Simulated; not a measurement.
Level of theory: DFT PBE, scalar-relativistic, plane waves, PAW. Settings: cutoff 420 eV, Γ-centred meshes spaced at most about 0.3 Å⁻¹, and about 0.25 Å⁻¹ or finer for metals (2π included), Gaussian smearing. No spin polarisation.

Temperature and zero-point effects are left out.

Question: Order these relaxed structures of CaGe3N by energy, lowest first, with the energy over the lowest of them.
A.

Space group Pm-3m (No. 221). a = 4.530 Å, b = 4.530 Å, c = 4.530 Å, α = 90.00°, β = 90.00°, γ = 90.00°
```tsv
atom	site	symmetry	x	y	z
Ca	1a	m-3m	0.0000	0.0000	0.0000
Ge	3c	4/mm.m	0.0000	0.5000	0.5000
N	1b	m-3m	0.5000	0.5000	0.5000
```

B.

Space group Pm (No. 6). a = 4.997 Å, b = 3.838 Å, c = 5.319 Å, α = 90.00°, β = 99.42°, γ = 90.00°
```csv
atom,site,symmetry,x,y,z
Ca,1b,m,0.5950,0.5000,0.5045
Ge,1a,m,0.0959,0.0000,0.3103
Ge,1b,m,0.1441,0.5000,0.9283
Ge,1a,m,0.5154,0.0000,0.9631
N,1a,m,0.7219,0.0000,0.2939
```

Answer: B (0 meV/atom), A (562 meV/atom). Forms: B Pm; A antiperovskite type, Pm-3m. Counting Ca or Ge atoms around N (for each partner element, those within 1.25 times its shortest distance or 1.15 times the sum of covalent radii, where it is the nearest in units of that sum or under 1.3; the shortest distance is added where it exceeds 1.18 times the sum of covalent radii): B has N 4; A has N 6 from 2.3 Å. Both come from invented guesses.

A magnetic state wasn't ruled out in cells without spin, among them Pm, Pm-3m. Cells relaxed within their symmetry can be saddle points. Some candidate types were left out of the draw beforehand, so a known form may be missing.
